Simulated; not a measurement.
**Work function of Li(111): what the settings cost and change**

Aim: the work function of Li(111) against thickness and vacuum, with the cost.

Calculated with an electronic-structure code; plane-wave DFT, PBE, built-in PAW.

This is a report of a sequence of runs, with most program output left out.

**1. The structure**

The cell holds 1 atom: 1 Li. Its edges and angles: a = 4.936 Å, b = 4.936 Å, c = 18.000 Å, α = 90.0°, β = 90.0°, γ = 60.0°. Vacuum lies along c.

**2. Run, setting 1 layer**

A work function rests on the faint tail of the density, so the SCF threshold is tight. The slab grows from one layer, at fixed mesh and 18 Å of vacuum; then the vacuum is varied on one slab.

input.yaml reads:

```yaml
crystal:
  lattice:
    - [4.9356053327, 0.0, 0.0]
    - [2.4678026663, 4.2743596012, 0.0]
    - [0.0, 0.0, 18.0]
  atoms:
    - { symbol: Li, position: [0.6666666667, 0.6666666667, 0.5] }
kpoints:
  mp_grid: { grid: [10, 10, 1] }
hamiltonian:
  xc: pbe
scf:
  occupations: { method: fermi_dirac, width: 0.1 }
  convergence: { dr2_threshold: 1.0e-09 }
efield:
  axis: 3
  dipole_correction: true
  ramp_position: 0.97
  ramp_width: 0.06
output:
  write_potential: true
  write_density: true
  volumetric_format: npy
  elf: true
```

The run is started by

```bash
$ dft run input.yaml --threads 2 --pin off --max-ram 3072MiB --backend cpu --events-out ev --progress --plain --runs-dir out
```

It took 2.4 s on 2 threads of Arm Neoverse V2, shared host; peak memory 0.43 GiB; 4.6 s of CPU time.

This step gave:

```
energy at zero smearing   : -203.4619 eV
work function, upper face : 3.076 eV
```

Running mean over 1.007 Å of the planar mean; the ramp of the sawtooth is left out. Table of electron's electrostatic potential energy less the Fermi level by z:

```
z (Å)  electron's electrostatic potential energy less the Fermi level (eV)
 2.88                                                                 3.08
 3.31                                                                 3.08
 3.74                                                                 3.08
 4.18                                                                 3.07
 4.61                                                                 3.07
 5.04                                                                 3.07
 5.47                                                                 3.06
 5.90                                                                 3.04
 6.19                                                                 3.01
 6.62                                                                 2.93
 7.06                                                                 2.78
 7.49                                                                 2.48
 7.92                                                                 1.92
 8.35                                                                0.919
 8.78                                                               -0.104
 9.22                                                               -0.104
 9.65                                                                0.919
10.08                                                                 1.92
10.51                                                                 2.48
10.94                                                                 2.78
11.38                                                                 2.93
11.81                                                                 3.01
12.10                                                                 3.04
12.53                                                                 3.06
12.96                                                                 3.07
13.39                                                                 3.07
13.82                                                                 3.07
14.26                                                                 3.08
14.69                                                                 3.08
15.12                                                                 3.08
```

Electrostatic potential energy in the ca plane at fractional y = 0.667, with atoms of Li within 0.2 Å of it. With pseudopotentials it is smooth inside the atoms' cores, unlike the true potential.

Ten even steps from '0' (-6.7 eV) to '9' (0.4 eV), each cell a mean:
```
99999999999999999988655678999999999999999999
99999999999999999876310257899999999999999999
99999999999999999874000015789999999999999999
99999999999999999862000005789999999999999999
99999999999999999863000015789999999999999999
99999999999999999875100036899999999999999999
99999999999999999987533467899999999999999999
99999999999999999998777788999999999999999999
99999999999999999999999999999999999999999999
99999999999999999999999999999999999999999999
99999999999999999999999999999999999999999999
99999999999999999999888899999999999999999999
```
Columns run along c (18.0 Å; values clipped at the 3rd and 97th percentile), rows up along a (4.9 Å). Atoms in or near the plane, at fractional coordinates: Li at (0.50, 0.67).

ELF in the ca plane at fractional y = 0.667, with atoms of Li within 0.2 Å of it. It is the smooth field of the valence electrons, not physical close to the nuclei.

Ten even steps from '0' (0.00 × 1e-1) to '9' (9.82 × 1e-1), each cell a mean:
```
00000000000000013578755687642100000000000000
00000000000000124675100037653100000000000000
00000000000000124661045104653100000000000000
00000000000000124650199602653100000000000000
00000000000000124651089403653100000000000000
00000000000000124663012015653100000000000000
00000000000000024677421367652100000000000000
00000000000000013578887887642100000000000000
00000000000000012467888876531000000000000000
00000000000000012356788876421000000000000000
00000000000000012357788876431000000000000000
00000000000000012467888887532000000000000000
```
Columns run along c (18.0 Å), rows up along a (4.9 Å). Atoms in or near the plane, at fractional coordinates: Li at (0.50, 0.67).

Valence density in the ca plane at fractional y = 0.667, with atoms of Li within 0.2 Å of it. It is the smooth field of the valence electrons, not physical close to the nuclei.

Values in e/Å³, 7 rows by 16 columns, each cell a mean:
```
0.0 0.0 0.0 0.0 0.0 0.0 0.0 0.0 0.0 0.0 0.0 0.0 0.0 0.0 0.0 0.0
0.0 0.0 0.0 0.0 0.0 0.0 0.0 0.4 0.8 0.0 0.0 0.0 0.0 0.0 0.0 0.0
0.0 0.0 0.0 0.0 0.0 0.0 0.0 1.0 1.9 0.0 0.0 0.0 0.0 0.0 0.0 0.0
0.0 0.0 0.0 0.0 0.0 0.0 0.0 0.0 0.0 0.0 0.0 0.0 0.0 0.0 0.0 0.0
0.0 0.0 0.0 0.0 0.0 0.0 0.0 0.0 0.0 0.0 0.0 0.0 0.0 0.0 0.0 0.0
0.0 0.0 0.0 0.0 0.0 0.0 0.0 0.0 0.0 0.0 0.0 0.0 0.0 0.0 0.0 0.0
0.0 0.0 0.0 0.0 0.0 0.0 0.0 0.0 0.0 0.0 0.0 0.0 0.0 0.0 0.0 0.0
```
Columns run along c (18.0 Å), rows up along a (4.9 Å). Atoms in or near the plane, at fractional coordinates: Li at (0.50, 0.67).

The work function is 3.076 eV.

**3. Run, 2 atoms**

System of this step: Li(111). The cell holds 2 atoms: 2 Li. Cell: a = 4.936 Å, b = 4.936 Å, c = 19.007 Å, α = 90.0°, β = 90.0°, γ = 60.0°. Vacuum lies along c.

input.yaml, the sections that differ from step 2:

```yaml
crystal:
  lattice:
    - [4.9356053327, 0.0, 0.0]
    - [2.4678026663, 4.2743596012, 0.0]
    - [0.0, 0.0, 19.0074762197]
  atoms:
    - { symbol: Li, position: [0.6666666667, 0.6666666667, 0.4734978961] }
    - { symbol: Li, position: [0.0, 0.0, 0.5265021039] }
output:
  write_potential: true
  write_density: true
  volumetric_format: npy
# kpoints, hamiltonian, scf, efield: as in step 2
```

It took 3 s on 2 threads; peak memory 0.42 GiB; 5.8 s of CPU time.

The work function is 2.916 eV, -0.160 eV from the run “1 layer”, at 1.3 times its CPU time.

**4. Slab, 3 atoms**

System of this step: Li(111). The cell holds 3 atoms: 3 Li. Its edges and angles: a = 4.936 Å, b = 4.936 Å, c = 20.015 Å, α = 90.0°, β = 90.0°, γ = 60.0°. Vacuum lies along c.

input.yaml, the sections that differ from step 3:

```yaml
crystal:
  lattice:
    - [4.9356053327, 0.0, 0.0]
    - [2.4678026663, 4.2743596012, 0.0]
    - [0.0, 0.0, 20.0149524395]
  atoms:
    - { symbol: Li, position: [0.3333333333, 0.3333333333, 0.4496638214] }
    - { symbol: Li, position: [0.6666666667, 0.6666666667, 0.5] }
    - { symbol: Li, position: [0.0, 0.0, 0.5503361786] }
# kpoints, hamiltonian, scf, efield, output: as in step 3
```

Run time: 3.5 s. Hardware: 2 threads; peak memory 0.45 GiB; 6.9 s of CPU time.

The work function is 2.909 eV, -0.007 eV from the run “2 layers”, at 1.2 times its CPU time.

**5. Slab, 4 atoms**

System of this step: Li(111). The cell holds 4 atoms: 4 Li. Its edges and angles: a = 4.936 Å, b = 4.936 Å, c = 21.022 Å, α = 90.0°, β = 90.0°, γ = 60.0°. Vacuum lies along c.

input.yaml, the sections that differ from step 4:

```yaml
crystal:
  lattice:
    - [4.9356053327, 0.0, 0.0]
    - [2.4678026663, 4.2743596012, 0.0]
    - [0.0, 0.0, 21.0224286592]
  atoms:
    - { symbol: Li, position: [0.0, 0.0, 0.4281141892] }
    - { symbol: Li, position: [0.3333333333, 0.3333333333, 0.4760380631] }
    - { symbol: Li, position: [0.6666666667, 0.6666666667, 0.5239619369] }
    - { symbol: Li, position: [0.0, 0.0, 0.5718858108] }
# kpoints, hamiltonian, scf, efield, output: as in step 4
```

Wall time 4 s (2 threads); peak memory 0.46 GiB.

The work function is 3.041 eV, +0.132 eV from the run “3 layers”, at 1.1 times its CPU time.

**6. Slab, 5 atoms**

System of this step: Li(111). The cell holds 5 atoms: 5 Li. Its edges and angles: a = 4.936 Å, b = 4.936 Å, c = 22.030 Å, α = 90.0°, β = 90.0°, γ = 60.0°. Vacuum lies along c.

input.yaml, the sections that differ from step 5:

```yaml
crystal:
  lattice:
    - [4.9356053327, 0.0, 0.0]
    - [2.4678026663, 4.2743596012, 0.0]
    - [0.0, 0.0, 22.0299048789]
  atoms:
    - { symbol: Li, position: [0.6666666667, 0.6666666667, 0.4085355815] }
    - { symbol: Li, position: [0.0, 0.0, 0.4542677907] }
    - { symbol: Li, position: [0.3333333333, 0.3333333333, 0.5] }
    - { symbol: Li, position: [0.6666666667, 0.6666666667, 0.5457322093] }
    - { symbol: Li, position: [0.0, 0.0, 0.5914644185] }
# kpoints, hamiltonian, scf, efield, output: as in step 5
```

The job ended after 5.2 s (2 threads; peak memory 0.48 GiB).

The work function is 2.845 eV, -0.196 eV from the run “4 layers”, at 1.3 times its CPU time.

**7. Slab, 6 atoms**

System of this step: Li(111). The cell holds 6 atoms: 6 Li. Its edges and angles: a = 4.936 Å, b = 4.936 Å, c = 23.037 Å, α = 90.0°, β = 90.0°, γ = 60.0°. Vacuum lies along c.

input.yaml, the sections that differ from step 6:

```yaml
crystal:
  lattice:
    - [4.9356053327, 0.0, 0.0]
    - [2.4678026663, 4.2743596012, 0.0]
    - [0.0, 0.0, 23.0373810987]
  atoms:
    - { symbol: Li, position: [0.3333333333, 0.3333333333, 0.3906694065] }
    - { symbol: Li, position: [0.6666666667, 0.6666666667, 0.4344016439] }
    - { symbol: Li, position: [0.0, 0.0, 0.4781338813] }
    - { symbol: Li, position: [0.3333333333, 0.3333333333, 0.5218661187] }
    - { symbol: Li, position: [0.6666666667, 0.6666666667, 0.5655983561] }
    - { symbol: Li, position: [0.0, 0.0, 0.6093305935] }
# kpoints, hamiltonian, scf, efield, output: as in step 6
```

Wall time 6.3 s (2 threads); peak memory 0.51 GiB.

The work function is 2.955 eV, +0.110 eV from the run “5 layers”, at 1.2 times its CPU time.

**8. Slab, 8 atoms**

System of this step: Li(111). The cell holds 8 atoms: 8 Li. Cell: a = 4.936 Å, b = 4.936 Å, c = 25.052 Å, α = 90.0°, β = 90.0°, γ = 60.0°. Vacuum lies along c.

input.yaml, the sections that differ from step 7:

```yaml
crystal:
  lattice:
    - [4.9356053327, 0.0, 0.0]
    - [2.4678026663, 4.2743596012, 0.0]
    - [0.0, 0.0, 25.0523335382]
  atoms:
    - { symbol: Li, position: [0.6666666667, 0.6666666667, 0.3592479713] }
    - { symbol: Li, position: [0.0, 0.0, 0.3994628366] }
    - { symbol: Li, position: [0.3333333333, 0.3333333333, 0.439677702] }
    - { symbol: Li, position: [0.6666666667, 0.6666666667, 0.4798925673] }
    - { symbol: Li, position: [0.0, 0.0, 0.5201074327] }
    - { symbol: Li, position: [0.3333333333, 0.3333333333, 0.560322298] }
    - { symbol: Li, position: [0.6666666667, 0.6666666667, 0.6005371634] }
    - { symbol: Li, position: [0.0, 0.0, 0.6407520287] }
# kpoints, hamiltonian, scf, efield, output: as in step 7
```

Wall time 8.6 s (2 threads); peak memory 0.6 GiB.

The work function is 2.849 eV, -0.106 eV from the run “6 layers”, at 1.4 times its CPU time.

**9. Slab, 10 atoms**

System of this step: Li(111). The cell holds 10 atoms: 10 Li. Cell: a = 4.936 Å, b = 4.936 Å, c = 27.067 Å, α = 90.0°, β = 90.0°, γ = 60.0°. Vacuum lies along c.

input.yaml, the sections that differ from step 8:

```yaml
crystal:
  lattice:
    - [4.9356053327, 0.0, 0.0]
    - [2.4678026663, 4.2743596012, 0.0]
    - [0.0, 0.0, 27.0672859776]
  atoms:
    - { symbol: Li, position: [0.0, 0.0, 0.3325047072] }
    - { symbol: Li, position: [0.3333333333, 0.3333333333, 0.3697258834] }
    - { symbol: Li, position: [0.6666666667, 0.6666666667, 0.4069470596] }
    - { symbol: Li, position: [0.0, 0.0, 0.4441682357] }
    - { symbol: Li, position: [0.3333333333, 0.3333333333, 0.4813894119] }
    - { symbol: Li, position: [0.6666666667, 0.6666666667, 0.5186105881] }
    - { symbol: Li, position: [0.0, 0.0, 0.5558317643] }
    - { symbol: Li, position: [0.3333333333, 0.3333333333, 0.5930529404] }
    - { symbol: Li, position: [0.6666666667, 0.6666666667, 0.6302741166] }
    - { symbol: Li, position: [0.0, 0.0, 0.6674952928] }
# kpoints, hamiltonian, scf, efield, output: as in step 8
```

It took 11 s on 2 threads; peak memory 0.68 GiB; 21 s of CPU time.

The work function is 2.951 eV, +0.102 eV from the run “8 layers”, at 1.3 times its CPU time.

**10. Slab, 13 atoms**

System of this step: Li(111). The cell holds 13 atoms: 13 Li. Cell: a = 4.936 Å, b = 4.936 Å, c = 30.090 Å, α = 90.0°, β = 90.0°, γ = 60.0°. Vacuum lies along c.

input.yaml, the sections that differ from step 9:

```yaml
crystal:
  lattice:
    - [4.9356053327, 0.0, 0.0]
    - [2.4678026663, 4.2743596012, 0.0]
    - [0.0, 0.0, 30.0897146368]
  atoms:
    - { symbol: Li, position: [0.0, 0.0, 0.2991055285] }
    - { symbol: Li, position: [0.3333333333, 0.3333333333, 0.3325879404] }
    - { symbol: Li, position: [0.6666666667, 0.6666666667, 0.3660703524] }
    - { symbol: Li, position: [0.0, 0.0, 0.3995527643] }
    - { symbol: Li, position: [0.3333333333, 0.3333333333, 0.4330351762] }
    - { symbol: Li, position: [0.6666666667, 0.6666666667, 0.4665175881] }
    - { symbol: Li, position: [0.0, 0.0, 0.5] }
    - { symbol: Li, position: [0.3333333333, 0.3333333333, 0.5334824119] }
    - { symbol: Li, position: [0.6666666667, 0.6666666667, 0.5669648238] }
    - { symbol: Li, position: [0.0, 0.0, 0.6004472357] }
    - { symbol: Li, position: [0.3333333333, 0.3333333333, 0.6339296476] }
    - { symbol: Li, position: [0.6666666667, 0.6666666667, 0.6674120596] }
    - { symbol: Li, position: [0.0, 0.0, 0.7008944715] }
# kpoints, hamiltonian, scf, efield, output: as in step 9
```

Run time: 17 s. Hardware: 2 threads; peak memory 0.81 GiB.

The work function is 2.930 eV, -0.021 eV from the run “10 layers”, at 1.6 times its CPU time.

(Continued in part 2 of 2.)

[Logs are printed without paths, hosts, clocks, repeated set-up lines and the standing remarks that a program may print on its own settings, such as how far it seeks lower states.]

[Hosts, paths, dates, database ids (printed as entryN), source tags and the programs' standing remarks are cut or masked in the printed files.]

[Maps of the electrostatic potential energy from the program leave out the sawtooth potential of an applied field or a dipole correction, so their vacuum need not be flat; planar profiles and work functions include it.]
